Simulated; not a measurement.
Theory: DFT PBE, scalar-relativistic, plane waves, PAW. Cutoff 420 eV, Γ-centred meshes of about 0.25 Å⁻¹ or finer for metals and 0.3 Å⁻¹ for insulators (2π included), Gaussian smearing. Collinear spin where magnetic atoms keep a moment.

All energies are static (0 K, no zero-point motion).

Compare these two cells of ScTiSe₃, each relaxed at this level.

A. (ferromagnetic moments up to 0.8 μB)

```xyz
5
Lattice="3.3148 1.9138 3.5291 -3.3148 1.9138 3.5291 0.0000 -3.8276 3.5291" Properties=species:S:1:pos:R:3 pbc="T T T"
Sc    0.0000    0.0000    5.2936
Ti    0.0000    0.0000    0.0000
Se   -1.2114   -1.7293    3.5291
Se   -0.8919    1.9138    3.5291
Se    2.1033   -0.1845    3.5291
```

B. (ferromagnetic moments up to 0.9 μB)

```xyz
5
Lattice="4.5973 0.0000 0.0000 0.0000 4.5973 0.0000 0.0000 0.0000 6.5449" Properties=species:S:1:pos:R:3 pbc="T T T"
Sc    0.0000    0.0000    0.2649
Ti    2.2986    2.2986    2.8535
Se    2.2986    0.0000    1.5560
Se    0.0000    2.2986    1.5560
Se    0.0000    0.0000    4.2951
```

**Question.** Which would you expect to be lower, and how large is the difference?

**Answer.** A is lower, by 37 meV/atom. A has space group R32 (No. 155), 26.9 Å³/atom and no gap on its mesh; B has space group P4mm (No. 99), 27.7 Å³/atom and no gap. Counting Se atoms around Sc and Ti (those within 1.25 times the shortest such distance or 1.15 times the sum of covalent radii), A has Sc 6, Ti 3 and B has Sc 5, Ti 4. In A, Sc is surrounded by 6 Se at 2.75 Å; Ti has 3 Se at 2.42 Å; Se is surrounded by 1 Ti at 2.42 Å and 2 Sc at 2.75 Å. In B, Sc has 5 Se at 2.51–2.64 Å; Ti has 4 Se at 2.64 Å; Se on a site of symmetry 2mm is surrounded by 2 Sc at 2.64 Å and 2 Ti at 2.64 Å; 1 more site not described. Both come from trial cells of a structure search, whose lowest cell (P4mm, 27.4 Å³/atom) lies 76 meV/atom below the lower of the two.

Weakly bound directions are ill-defined at this level, which has no dispersion term (P4mm), and this can change margins and order among such cells. Another magnetic order may lie lower. Cells relaxed within their symmetry can be saddle points. Some types were kept out of the candidates beforehand, so the set may lack a known form.

Run times: 3 of the runs behind this (PBE cell relaxation; inputs of 5 atoms) took 7 to 16 min of wall time each, on one thread of Intel Xeon at 2.5 GHz (Skylake/Cascade Lake). Launch command: `dft run input.yaml --threads 1 --pin off --max-ram 2560MiB --backend cpu --events-out ev --progress --plain --runs-dir out`. The hosts were shared, and the program was a development build.
